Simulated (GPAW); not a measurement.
# TiS (P-6m2) in GPAW: notebook

Aim: see how the results for TiS move with the level of theory and the settings. Levels: r2SCAN, PBE. Tasks: single point.

Program: GPAW 26.7.0. These are calculated values, not measurements. Logs are shortened: lines on timing, memory, paths and dates and some standing lists are left out, and cuts for length are marked. The log counts tension as positive stress, the text compression.

## 1. Starting point

The structure is hexagonal, space group P-6m2 (No. 187). The conventional cell has a = 3.609 Å, b = 3.609 Å, c = 3.522 Å, α = 90.00°, β = 90.00°, γ = 120.00°. Around Ti (site symmetry -6m2) lie 6 S at 2.73 Å. Around S (site symmetry -6m2) lie 6 Ti at 2.73 Å.

The cell comes from a database or a generator and needn't be the stable form of this composition.

## 2. Single point, r2SCAN, collinear spin, ferromagnetic start

run.py

```python
from ase.dft.bandgap import bandgap
from ase.io import read, write
from ase.units import GPa
from gpaw import GPAW, PW

atoms = read('POSCAR')
atoms.set_initial_magnetic_moments([1.0, 0.0])

calc = GPAW(mode=PW(600),
            xc='MGGA_X_R2SCAN+MGGA_C_R2SCAN',
            kpts={'size': (6, 6, 5), 'gamma': True},
            occupations={'name': 'methfessel-paxton', 'order': 0, 'width': 0.05},
            nbands=19,
            convergence={'density': 1e-05, 'energy': 1e-05},
            maxiter=150,
            txt='gpaw.txt')
atoms.calc = calc
energy = atoms.get_potential_energy()
forces = atoms.get_forces()
stress = atoms.get_stress()
calc.write('gs.gpw')
write('result.traj', atoms)
print(f'Energy: {energy:.6f} eV')
print('Forces (eV/A):')
print(forces.round(4))
print('Stress (GPa):', (stress / GPa).round(3))
print('Moments:', calc.get_magnetic_moments().round(3))
print('Fermi level:', round(calc.get_fermi_level(), 4), 'eV')
print(f'Gap: {bandgap(calc)[0]:.4f} eV, direct: {bandgap(calc, direct=True)[0]:.4f} eV')
```

POSCAR

```
TiS
1.0
    3.6086577677      0.0000000000      0.0000000000
   -1.8043288839      3.1251893004      0.0000000000
    0.0000000000      0.0000000000      3.5218711900
Ti S
1 1
Direct
    0.0000000000      0.0000000000      0.0000000000
    0.6666666667      0.3333333333      0.5000000000
```

Potentials or basis: GPAW PAW data sets (gpaw-data 1.2.1), pw.

Started as:

```
> OMP_NUM_THREADS=1 python run.py
```

gpaw.txt:

```text
__  _  _
 | _ |_)|_||  |
 |__||  | ||/\| - 26.7.0

Input parameters:
  mode=PW(ecut=600.0),
  convergence={'density': 1e-05, 'energy': 1e-05},
  kpts=MonkhorstPack(size=(6, 6, 5), gamma=True),
  maxiter=150,
  nbands=19,
  occupations=Occupations(name='methfessel-paxton', order=0, width=0.05),
  xc=XC(name='MGGA_X_R2SCAN+MGGA_C_R2SCAN')

Diagonalizing LCAO Hamiltonian
Converting LCAO to pw mode

            S

       Ti

Atoms  # Å, Bohr magnetons
|   | symbol |        x |        y |        z |    initial magnetic moments |
|---|--------|----------|----------|----------|-----------------------------|
| 0 |     Ti | 0.000000 | 0.000000 | 0.000000 | ( 0.0000,  0.0000,  1.0000) |
| 1 |      S | 1.804329 | 1.041730 | 1.760936 | ( 0.0000,  0.0000,  0.0000) |

Unit cell  # Å
| periodic |         x |        y |        z |  lengths |     angles |
|----------|-----------|----------|----------|----------|------------|
|      yes |  3.608658 | 0.000000 | 0.000000 | 3.608658 |  90.000000 |
|      yes | -1.804329 | 3.125189 | 0.000000 | 3.608658 |  90.000000 |
|      yes |  0.000000 | 0.000000 | 3.521871 | 3.521871 | 120.000000 |

Number of symmetries: 12
Symmetry operations  # r_c * U_cc + t_c -> r_c
|    | kind |            matrix            |
|----|------|------------------------------|
|  0 |  σ   |  1, 1, 0,  0,-1, 0,  0, 0, 1 |
|  1 |  C2  |  1, 1, 0,  0,-1, 0,  0, 0,-1 |
|  2 |  E   |  1, 0, 0,  0, 1, 0,  0, 0, 1 |
|  3 |  σ   |  1, 0, 0,  0, 1, 0,  0, 0,-1 |
|  4 |  C3  |  0, 1, 0, -1,-1, 0,  0, 0, 1 |
|  5 |  S3  |  0, 1, 0, -1,-1, 0,  0, 0,-1 |
|  6 |  σ   |  0,-1, 0, -1, 0, 0,  0, 0, 1 |
|  7 |  C2  |  0,-1, 0, -1, 0, 0,  0, 0,-1 |
|  8 |  σ   | -1, 0, 0,  1, 1, 0,  0, 0, 1 |
|  9 |  C2  | -1, 0, 0,  1, 1, 0,  0, 0,-1 |
| 10 |  C3  | -1,-1, 0,  1, 0, 0,  0, 0, 1 |
| 11 |  S3  | -1,-1, 0,  1, 0, 0,  0, 0,-1 |

BZ-sampling:
  Number of BZ points: 180
  Number of IBZ points: 21

  Monkhorst-Pack size: [6, 6, 5]
  Monkhorst-Pack shift: [0.08333333333333333, 0.08333333333333333, 0.0]

K-points  # in reciprocal-cell coordinates
|     |                                coordinates |     weight |
|-----|--------------------------------------------|------------|
|   0 | (  0.00000000,   0.00000000,   0.00000000) | 0.00555556 |
|   1 | (  0.00000000,   0.00000000,   0.20000000) | 0.01111111 |
|   2 | (  0.00000000,   0.00000000,   0.40000000) | 0.01111111 |
|   3 | (  0.16666667,   0.00000000,   0.00000000) | 0.03333333 |
|   4 | (  0.16666667,   0.00000000,   0.20000000) | 0.06666667 |
|   5 | (  0.16666667,   0.00000000,   0.40000000) | 0.06666667 |
|   6 | (  0.33333333,  -0.16666667,   0.00000000) | 0.03333333 |
|   7 | (  0.33333333,  -0.16666667,   0.20000000) | 0.06666667 |
|   8 | (  0.33333333,  -0.16666667,   0.40000000) | 0.06666667 |
|   9 | (  0.33333333,   0.00000000,   0.00000000) | 0.03333333 |
| ... |                                            |            |
|  20 | (  0.50000000,   0.50000000,   0.40000000) | 0.03333333 |

Plane wave coefficients: 1347
Cutoff: 600.0 eV

Spin-components: 2 (collinear spins)
Bands:           19
Projectors:      11
Spin-degeneracy: 1
Datatype:        complex128

Parallelization:
  kpt:    1
  domain: 1
  band:   1

Density:
  Valence electrons: 18.0
  Components: 2
  Grid points: [21 21 20]
  Charge: 0.0  # |e|

Potential:
  Grid points: [21 21 20]

species:
  Ti:
    name:    Titanium
    Z:       22.0
    valence: 12
    core:    10
    charge:  0.0  # [|e|]
    compensation charges:
      type: gauss
      rc: 0.38  # [Å]
      lmax: 2
    cutoffs:
      filter: 2.23  # [Å]
      core: 1.02  # [Å]
    projectors
    | kind |    occ | energy [eV] | rcut [Å] |
    |------|--------|-------------|----------|
    |   3s |  2.000 |     -62.623 |    1.270 |
    |   4s |  2.000 |      -4.466 |    1.270 |
    |   3p |  6.000 |     -38.862 |    1.058 |
    |   4p |  0.000 |      -1.466 |    1.058 |
    |   3d |  2.000 |      -4.258 |    1.058 |
    |    d |        |      22.953 |    1.058 |

    Using partial waves for Ti as LCAO basis

  S:
    name:    Sulfur
    Z:       16.0
    valence: 6
    core:    10
    charge:  0.0  # [|e|]
    compensation charges:
      type: gauss
      rc: 0.24  # [Å]
      lmax: 2
    cutoffs:
      filter: 1.77  # [Å]
      core: 1.66  # [Å]
    projectors
    | kind |    occ | energy [eV] | rcut [Å] |
    |------|--------|-------------|----------|
    |   3s |  2.000 |     -17.254 |    0.974 |
    |   3p |  4.000 |      -7.008 |    0.979 |
    |    s |        |       9.957 |    0.974 |
    |    p |        |      20.203 |    0.979 |
    |    d |        |       0.000 |    0.900 |

    Using partial waves for S as LCAO basis

Reference energy: -34081.634179  # eV

eigensolver:
  PPCG
  Converge bands: occupied
  niter=2

density mixing:
  MSR1-Mixer
  Pratt-step length: 0.05
  Maximum mixing coefficient: 0.75
  Old densities: 10
  SVD Regularization: 0.005
  Good broyden scale: 1.0
  Trust region scale: 1.0
  Backstep threshold: 4.0
  History deletion threshold: 6.0
  Fourier metric: weight=20.0, sigma=0.015

occupation numbers:
  Methfessel-Paxton:
    width: 0.0500  # eV
    order: 0

poisson solver:
  ecut: 4800.0  # eV

xc functional:
  name: MGGA_X_R2SCAN+MGGA_C_R2SCAN with 2 nearest neighbor stencil

convergence criteria:
- Maximum integral of absolute [dens]ity change: 1e-05 electrons / valence electron
- Maximum [total energy] change in last 3 cyles: 1e-05 eV / valence electron
- Maximum integral of absolute [eigenst]ate change: 4e-08 eV^2 / valence electron
maximum number of iterations: 150

SCF iterations
|iter     | |      energy | eigst |  dens |  magmom |
|---------|-|-------------|-------|-------|---------|
|iter:   1| |  -27.035555 | +0.20 |       |  +1.0016|
|iter:   2| |  -21.565224 | -1.52 | -1.01 |  +0.9630|
|iter:   3| |  -23.107469 | -0.96 | -1.02 |  +0.5089|
|iter:   4| |  -21.539156 | -1.27 | -0.84 |  +0.5491|
|iter:   5| |  -21.617239 | -2.49 | -1.41 |  +0.1837|
|iter:   6| |  -21.623890 | -3.10 | -1.69 |  +0.0348|
|iter:   7| |  -21.625334 | -3.57 | -2.07 |  -0.0194|
|iter:   8| |  -21.625650 | -4.72 | -2.62 |  +0.0006|
|iter:   9| |  -21.625728 | -4.83 | -2.94 |  -0.0028|
|iter:  10| |  -21.625743c| -5.98 | -3.38 |  +0.0010|
|iter:  11| |  -21.625749c| -6.19 | -3.63 |  -0.0003|
|iter:  12| |  -21.625750c| -7.19 | -4.23 |  +0.0001|
|iter:  13| |  -21.625750c| -7.90c| -4.83 |  -0.0000|
|iter:  14| |  -21.625750c| -7.82c| -4.92 |  +0.0000|
|iter:  15| |  -21.625750c| -8.24c| -5.45c|  -0.0000|

Converged in 15 steps
Energy contributions relative to reference atoms: (reference = -34081.634179)

Energy contributions:
  Kinetic:         -10.593530
  Coulomb:           7.096175
  Zero:             -0.227878
  External:          0.000000
  Xc:              -17.900512
  Entropy:          -0.000008
  Spinorbit:         0.000000
  ----------------------------
  Free energy:     -21.625754
  Extrapolated:    -21.625750

dipole moment: (-4.401128, -10.702979, -11.193776)  # |e|*Ang

Total magnetic moment: (0.000000, 0.000000, -0.000003)

Local magnetic moments
|        x |        y |         z |
|----------|----------|-----------|
| 0.000000 | 0.000000 | -0.000014 |  # Ti   0
| 0.000000 | 0.000000 |  0.000003 |  # S    1

Fermi level: 7.119
Eigenvalues  # (at kpt = [0.000, 0.000, 0.000])
| band index |      eig [eV] | occ [0-1] |      eig [eV] | occ [0-1] |
|------------|---------------|-----------|---------------|-----------|
|          0 |       -53.336 |     1.000 |       -53.336 |     1.000 |
|          1 |       -28.557 |     1.000 |       -28.557 |     1.000 |
|          2 |       -28.443 |     1.000 |       -28.443 |     1.000 |
|          3 |       -28.443 |     1.000 |       -28.443 |     1.000 |
|          4 |        -8.018 |     1.000 |        -8.018 |     1.000 |
|          5 |         3.987 |     1.000 |         3.987 |     1.000 |
[... 9 lines left out ...]
|         15 |        14.959 |     0.000 |        14.959 |     0.000 |
|         16 |        14.959 |     0.000 |        14.959 |     0.000 |
|        ... |               |           |               |           |
|         18 |        21.305 |     0.000 |        20.477 |     0.000 |

No gap
No difference between direct/indirect transitions

Forces  # eV/Ang
|       x |       y |       z |
|---------|---------|---------|
| 0.00000 | 0.00000 | 0.00000 |  # Ti   0
| 0.00000 | 0.00000 | 0.00000 |  # S    1

Stress tensor  # eV/Ang^3
|        x |        y |        z |
|----------|----------|----------|
| 0.135426 | 0.000000 | 0.000000 |
| 0.000000 | 0.135426 | 0.000000 |
| 0.000000 | 0.000000 | 0.162144 |

# Writing to gs.gpw (mode='')
```

stdout:

```text
Energy: -21.625750 eV
Forces (eV/A):
[[0. 0. 0.]
 [0. 0. 0.]]
Stress (GPa): [21.698 21.698 25.978  0.     0.     0.   ]
Moments: [-0.  0.]
Fermi level: 7.1186 eV
Gap: 0.0000 eV, direct: 0.0000 eV
```

Wall time 2.3 min (1 thread of Arm Neoverse N1, shared host); peak memory 0.27 GiB.

Results:

| Property | Result |
| --- | --- |
| Free energy | -21.6258 eV |
| Pressure | -23.1 GPa |
| Band gap on the k mesh | none (metal or under the smearing width) |
| Net moment | 0.00 μB per cell |

Levels at points of the mesh, in eV from the Fermi level:
Spin up:
```tsv
k point	band 6	band 7	band 8	band 9	band 10	band 11	band 12	band 13
(0.00, 0.00, 0.00)	-3.13	-3.13	-3.00	-1.59	0.86	0.86	1.51	1.51
(0.50, 0.50, 0.00)	-6.50	-3.46	-3.23	-1.29	0.59	1.16	1.26	2.11
```
Spin down:
```csv
k point,band 6,band 7,band 8,band 9,band 10,band 11,band 12,band 13
"(0.00, 0.00, 0.00)",-3.13,-3.13,-3.00,-1.59,0.86,0.86,1.51,1.51
"(0.50, 0.50, 0.00)",-6.50,-3.46,-3.23,-1.29,0.59,1.16,1.26,2.11
```

Caveat: so large a pressure means that the cell lies far from this level's equilibrium, or that cutoff or potentials fall short; the potentials were made for another functional, which shifts forces and pressure.

## 3. Single point, r2SCAN, collinear spin, random start

Edit run.py of step 2 so:

```diff
@@ -6,3 +6,3 @@
 atoms = read('POSCAR')
-atoms.set_initial_magnetic_moments([1.0, 0.0])
+atoms.set_initial_magnetic_moments([-0.65, 0.0])
```

POSCAR is that of step 2.

Potentials or basis: GPAW PAW data sets (gpaw-data 1.2.1), pw.

Started as:

```
> OMP_NUM_THREADS=1 python run.py
```

Run time: 2.1 min. Hardware: 1 thread of Arm Neoverse N1, shared host; peak memory 0.26 GiB.

Results (log left out):

```yaml
Free_energy: -21.6258 eV
Pressure: -23.1 GPa
Band_gap_on_the_k_mesh: none (metal or under the smearing width)
Net_moment: 0.00 μB per cell
```

Stress tensor (GPa, compression positive):
```
-21.70   0.00   0.00
  0.00 -21.70   0.00
  0.00   0.00 -25.98
```

Levels at points of the mesh, in eV from the Fermi level:
Spin up:
| k point | band 6 | band 7 | band 8 | band 9 | band 10 | band 11 | band 12 | band 13 |
| --- | --- | --- | --- | --- | --- | --- | --- | --- |
| (0.00, 0.00, 0.00) | -3.13 | -3.13 | -3.00 | -1.59 | 0.86 | 0.86 | 1.51 | 1.51 |
| (0.50, 0.50, 0.00) | -6.50 | -3.46 | -3.23 | -1.29 | 0.59 | 1.16 | 1.26 | 2.11 |
Spin down:
| k point | band 5 | band 6 | band 7 | band 8 | band 9 | band 10 | band 11 | band 12 | band 13 | band 14 |
| --- | --- | --- | --- | --- | --- | --- | --- | --- | --- | --- |
| (0.00, 0.00, 0.00) | -15.14 | -3.13 | -3.13 | -3.00 | -1.59 | 0.86 | 0.86 | 1.51 | 1.51 | 1.91 |
| (0.50, 0.50, 0.00) | -14.14 | -6.50 | -3.46 | -3.23 | -1.29 | 0.59 | 1.16 | 1.26 | 2.11 | 3.91 |

Caveat: so large a pressure means that the cell lies far from this level's equilibrium, or that cutoff or potentials fall short; the potentials were made for another functional, which shifts forces and pressure.

## 4. Single point, PBE

run.py

```python
from ase.dft.bandgap import bandgap
from ase.io import read, write
from ase.units import GPa
from gpaw import GPAW, PW

atoms = read('POSCAR')

calc = GPAW(mode=PW(500),
            xc='PBE',
            kpts={'size': (7, 7, 6), 'gamma': True},
            occupations={'name': 'fermi-dirac', 'width': 0.05},
            nbands=19,
            maxiter=120,
            txt='gpaw.txt')
atoms.calc = calc
energy = atoms.get_potential_energy()
forces = atoms.get_forces()
stress = atoms.get_stress()
calc.write('gs.gpw')
write('result.traj', atoms)
print(f'Energy: {energy:.6f} eV')
print('Forces (eV/A):')
print(forces.round(4))
print('Stress (GPa):', (stress / GPa).round(3))
print('Fermi level:', round(calc.get_fermi_level(), 4), 'eV')
print(f'Gap: {bandgap(calc)[0]:.4f} eV, direct: {bandgap(calc, direct=True)[0]:.4f} eV')
```

POSCAR is that of step 3.

Started as:

```
> OMP_NUM_THREADS=1 python run.py
```

Run time: 13 s. Hardware: 1 thread of Intel Xeon Platinum 8259CL at 2.50GHz (Skylake/Cascade Lake), shared host; peak memory 0.15 GiB.

The run converged. Its results:

| Property | Result |
| --- | --- |
| Free energy | -12.8635 eV |
| Pressure | -21.5 GPa |
| Band gap on the k mesh | none (metal or under the smearing width) |

Stress tensor (GPa, compression positive):
```
-20.08   0.00   0.00
  0.00 -20.08   0.00
  0.00   0.00 -24.24
```

Levels at points of the mesh, in eV from the Fermi level:
```tsv
k point	band 5	band 6	band 7	band 8	band 9	band 10	band 11	band 12	band 13	band 14
(0.00, 0.00, 0.00)	-14.31	-2.82	-2.82	-2.68	-1.44	0.77	0.77	1.52	1.52	1.62
(0.00, 0.00, 0.50)	-13.51	-6.56	-2.43	-2.43	-0.06	-0.06	0.94	1.19	1.19	4.77
```

Caveat: the cutoff is short for stress and forces, so pressures can be off by a GPa or more; so large a pressure means that the cell lies far from this level's equilibrium, or that cutoff or potentials fall short.

## 5. The runs side by side

| level | spin | k mesh | cutoff (eV) | smearing | maxiter | convergence | gap on the mesh (eV) | pressure (GPa) | moment (μB) |
| --- | --- | --- | --- | --- | --- | --- | --- | --- | --- |
| r2SCAN | collinear, ferromagnetic start | 6 × 6 × 5 | 600 | gaussian 0.05 eV | 150 | - | none | -23.1 | 0.00 |
| r2SCAN | collinear, random start | 6 × 6 × 5 | 600 | gaussian 0.05 eV | 150 | - | none | -23.1 | 0.00 |
| PBE | off | 7 × 7 × 6 | 500 | fermi-dirac 0.05 eV | 120 | default | none | -21.5 | - |

Alike in all rows: task single point; potentials or basis GPAW PAW data sets (gpaw-data 1.2.1), pw; cell as given.

Every run on the cell as given and a fine mesh finds a metal. The pressure there spans -23.1 GPa (r2SCAN) to -21.5 GPa (PBE); a positive pressure means that this level wants a larger cell, a negative one a smaller.

Caveats: so large a pressure means that the cell lies far from this level's equilibrium, or that cutoff or potentials fall short; the potentials were made for another functional, which shifts forces and pressure (some runs); the cutoff is short for stress and forces, so pressures can be off by a GPa or more (some runs).

Absolute energies hang on the potentials; compare differences alone.
